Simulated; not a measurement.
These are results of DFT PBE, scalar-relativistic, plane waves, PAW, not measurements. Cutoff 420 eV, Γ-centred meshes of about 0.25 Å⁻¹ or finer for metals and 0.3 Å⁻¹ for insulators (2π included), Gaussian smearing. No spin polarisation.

All energies are static (0 K, no zero-point motion).

Two relaxed structures of Mg5SiN2:

A.

```
CELL_PARAMETERS angstrom
3.88113 0.00000 0.00000
-1.94057 3.36116 0.00000
0.00000 0.00000 10.03484
ATOMIC_POSITIONS crystal
Mg 0.33333 0.66667 0.53518
Mg 0.33333 0.66667 0.12766
Mg 0.66667 0.33333 0.88684
Mg 0.00000 0.00000 0.32000
Mg 0.00000 0.00000 0.71482
Si 0.00000 0.00000 0.00154
N 0.33333 0.66667 0.33432
N 0.66667 0.33333 0.65963
```

B.

```
CELL_PARAMETERS angstrom
-1.97663 1.97663 8.37801
1.97663 -1.97663 8.37801
1.97663 1.97663 -8.37801
ATOMIC_POSITIONS crystal
Mg 0.41270 0.91270 0.50000
Mg 0.87211 0.37211 0.50000
Mg 0.08730 0.58730 0.50000
Mg 0.62789 0.12790 0.50000
Mg 0.25000 0.75000 0.50000
Si 0.00000 0.00000 0.00000
N 0.33021 0.33021 0.00000
N 0.66980 0.66980 0.00000
```

Task: Which form is favoured at zero pressure, and by what margin per atom?

Result: A is lower, by 31 meV/atom. A has space group P3m1 (No. 156), 16.4 Å³/atom and no gap on its mesh; B has space group I-4m2 (No. 119), 16.4 Å³/atom and no gap. Counting Mg or Si atoms around N (for each partner element, those within 1.25 times its shortest distance or 1.15 times the sum of covalent radii, where it is the nearest in units of that sum or under 1.3; a plus sign parts groups by distance over the sum of covalent radii; a slash parts the counts of unlike sites), A has N 5/7 and B has N 2+4. In A, Mg on its first site has 1 N at 2.02 Å, 3 N at 2.57 Å and 3 Mg at 2.88 Å; Si has 6 Mg at 2.52–2.57 Å, 1 Mg at 2.88 Å and 1 Mg at 3.20 Å; N on its first site is surrounded by 2 Mg at 2.02–2.07 Å and 3 Mg at 2.25 Å; 5 more sites not described. In B, Mg on a site of symmetry 2mm is surrounded by 2 N at 2.41 Å, 2 Si at 2.46 Å and 5 Mg at 2.73–2.88 Å; around Si lie 4 Mg at 2.46 Å and 4 Mg at 2.92 Å; around N lie 2 Mg at 2.10 Å and 4 Mg at 2.39–2.41 Å; 2 more sites not described. Both come from trial cells of a structure search, whose lowest cell (Cmcm, 17.8 Å³/atom) lies 78 meV/atom below the lower of the two.

Trial moments fell under 0.15 μB along the way in P3m1 and I-4m2; another start might hold them. With atoms moved at random, A went lower on a coarse mesh, which no converged run confirmed. Other cells relaxed within their symmetry can be saddle points. Some types were kept out of the candidates beforehand, so the set may lack a known form.

Wall times, where recorded: PBE single point (4 runs, 8 atoms), 19 to 47 s each; PBE cell relaxation (3 runs, 8 to 16 atoms), 2.1 to 9.6 min each. They ran on one thread of Intel Xeon Platinum 8259CL (Skylake/Cascade Lake). Launch command: `dft run input.yaml --threads 1 --pin off --max-ram 2560MiB --backend cpu --events-out ev --progress --plain --runs-dir out`. Each time covers all that its run computed. The hosts were shared, so the times are rough. The program was a development build.
